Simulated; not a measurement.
FeN, one cell by several methods

```
Fe N
1.0
     0.00000    2.01490    2.01490
     2.01490    0.00000    2.01490
     2.01490    2.01490    0.00000
Fe N
1 1
Cartesian
  0.0000 0.0000 0.0000
  2.0149 2.0149 2.0149
```

Atom numbers follow the list: Fe1, N2.

The cell was built from the rocksalt type and relaxed in the same program, and has space group Fm-3m; it needn't be a known or the stable phase.

The magnetic state is the one reached from the start moments; no search over orders was made, so it needn't be the ground state.

Levels of theory: DFT, PBE, PAW with the program's default frozen-core files, scalar-relativistic; DFT, PBE, all-electron PAW with datasets made for the crystal, scalar-relativistic; DFT, PBE, all-electron LAPW, scalar-relativistic.

For PAW: a Γ-centred 14×14×14 k mesh, Fermi–Dirac smearing of 0.05 eV, cutoff 420 eV, spin-polarised from start moments Fe1 3 μB. The crystal-made all-electron datasets (AE datasets) take a cutoff of 440 eV at this cell. LAPW targets a basis error of 0.25 meV/atom. The runs share mesh, smearing and spin set-up. Plane-wave (PAW) pressures include the program's estimate of the Pulay term.

Stress and pressure are positive in compression.

Levels count from the Fermi level.

```
                              quantity     PAW  AE datasets    LAPW
                        pressure (GPa)    0.03        -0.18   -0.18
               moment of the cell (μB)   1.764        1.754   1.753
highest filled spin-up level at U (eV)  -1.170       -1.176  -1.176
  lowest empty spin-up level at U (eV)   0.205        0.222   0.222
highest filled spin-up level at X (eV)  -1.525       -1.531  -1.531
  lowest empty spin-up level at X (eV)   0.165        0.185   0.185
```

PAW's pressure differs from the LAPW value by +0.21 GPa. Datasets made for the crystal and LAPW share parts of one code, so their agreement isn't an independent check.

Cost: 3 timed runs behind this (inputs of 2 atoms) needed 30 to 82 s of wall time each, on one thread (processor not recorded). Launch command: `dft run input.yaml --threads 1 --pin off --max-ram 3072MiB --backend cpu --events-out ev --progress --plain --runs-dir out`. The program was a development build.
